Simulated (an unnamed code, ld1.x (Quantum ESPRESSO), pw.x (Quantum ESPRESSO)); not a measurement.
# Equation-of-state test of one PAW potential (Ta)

* Element: Ta (Z = 73)
* Generator: ld1.x (Quantum ESPRESSO) 7.5
* Type: PAW
* Functional: PBE
* Relativity: scalar-relativistic
* Frozen core: [Kr] 4d10 4f14
* Valence charge: 13
* Reference configuration: 5s2 5p6 5d3 6s0 6p0 (charge +2)
* Partial waves: 5s (bound): rcut 1.75, rcutus 1.85 bohr; 6s (bound, empty): rcut 1.75, rcutus 1.85 bohr; 5p (bound): rcut 2.40, rcutus 2.50 bohr; 6p (bound, empty): rcut 2.40, rcutus 2.50 bohr; 5d (bound): rcut 2.30, rcutus 2.95 bohr; 5d channel at -0.75 Ry: rcut 2.30, rcutus 2.95 bohr
* Local potential: all-electron potential smoothed inside 2.00 bohr (lloc = -1)
* Core correction: Bessel-smoothed model core, default radius (core density twice the valence density)
* Augmentation charge: BESSEL, radius 1.90 bohr

Atomic tests: largest excitation error: -150 meV (all-electron minus pseudo) for 5s2 5p6 5d1 6s0 6p0, out of 7 test configurations; lowest eigenvalue of the overlap operator: -0.19 (d channel); it is negative, so in a basis up to 400 Ry S is not positive definite.

Crystal test: bcc Ta in pw.x 7.5, no spin, 14³ k-points, Fermi–Dirac smearing 0.01 Ry, cutoffs 40/320 Ry. The lattice is a test structure that the element need not adopt, and mesh and smearing are coarse.

pw.x input:

```
&control
  calculation='scf', prefix='x', pseudo_dir='./', outdir='./tmp', tstress=.true., disk_io='low'
/
&system
  ibrav=0, nat=1, ntyp=1, ecutwfc=40, ecutrho=320, nbnd=14,
  occupations='smearing', smearing='fd', degauss=0.01
/
&electrons
  conv_thr=1e-09, mixing_beta=0.4, electron_maxstep=70
/
ATOMIC_SPECIES
Ta 1.0 Ta.UPF
CELL_PARAMETERS angstrom
  -1.65681297 1.65681297 1.65681297
  1.65681297 -1.65681297 1.65681297
  1.65681297 1.65681297 -1.65681297
ATOMIC_POSITIONS crystal
Ta 0.0000 0.0000 0.0000
K_POINTS automatic
14 14 14 0 0 0
```

```bash
pw.x < Ta.scf.in > Ta.scf.out
```

How does the run end?

Failed (cdiaghg: S matrix not positive definite). The atomic test gives a lowest overlap eigenvalue of -0.19 in the d channel. The largest radius (2.95 bohr) exceeds half the bond length (2.71 bohr), so the spheres overlap, which is one possible source of error among others. The ghost test of this file was not conclusive. Its overlap operator is not positive definite. The logarithmic derivative shows an extra or strongly shifted pseudo pole above the reference energy (d near -0.36 Ry). The log shows:

```
Message from routine setup:
     using ibrav=0 with symmetry is DISCOURAGED, use correct ibrav instead
     lattice parameter (alat)  =       5.4229  a.u.
     unit-cell volume          =     122.7657 (a.u.)^3
     number of electrons       =        13.00
     number of Kohn-Sham states=           14
     kinetic-energy cutoff     =      40.0000  Ry
     charge density cutoff     =     320.0000  Ry
     scf convergence threshold =      1.0E-09
     Exchange-correlation= SLA  PW   PBX  PBC
     number of k points=   104  Fermi-Dirac smearing, width (Ry)=  0.0100
     iteration #  1     ecut=    40.00 Ry     beta= 0.40
     Error in routine cdiaghg (53):
     S matrix not positive definite
```
